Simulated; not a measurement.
Relaxed sheet of AlAsH2 (a trial structure of the chair type):

```xyz
4
Lattice="4.0677 0.0000 0.0000 -2.0338 3.5227 0.0000 0.0000 0.0000 32.0000" Properties=species:S:1:pos:R:3 pbc="T T F"
Al    0.0000    2.3485   16.3858
As    2.0338    1.1742   15.5896
H     0.0000    2.3485   17.9726
H     2.0338    1.1742   14.0719
```

Level of theory: DFT PBE+D3(BJ), scalar-relativistic, plane waves, PAW. Plane waves to 420 eV, a k mesh through Γ of 6×6×1 on the computed 4-atom cell and Gaussian smearing (0.02 eV); no spin polarisation. The sheet is isolated along c (Coulomb cut-off).

Atoms relax at each strain; stress is positive in compression. Unstrained: gap 2.63 eV, thickness 3.901 Å.

Problem. Which strain in the plane gives ΔE (meV/cell) = 39.4, σxx (N/m) = -1.70, σyy (N/m) = -0.60?

Solution. Strain along x (y held) of +5 %. Stress that grows in proportion gives ΔE = ½σεA, with A = 14.33 Å² unstrained, so ε is about +5.2 %; negative stress means stretching. The gap is then 2.17 eV.

Wall times with 4 atoms in the input, where recorded: PBE+D3(BJ) cell relaxation, 7.4 s; PBE+D3(BJ) relaxation (3 runs), 20 to 29 s each. They ran on one thread (processor not recorded). This isn't a like-for-like benchmark. The program was a development build.
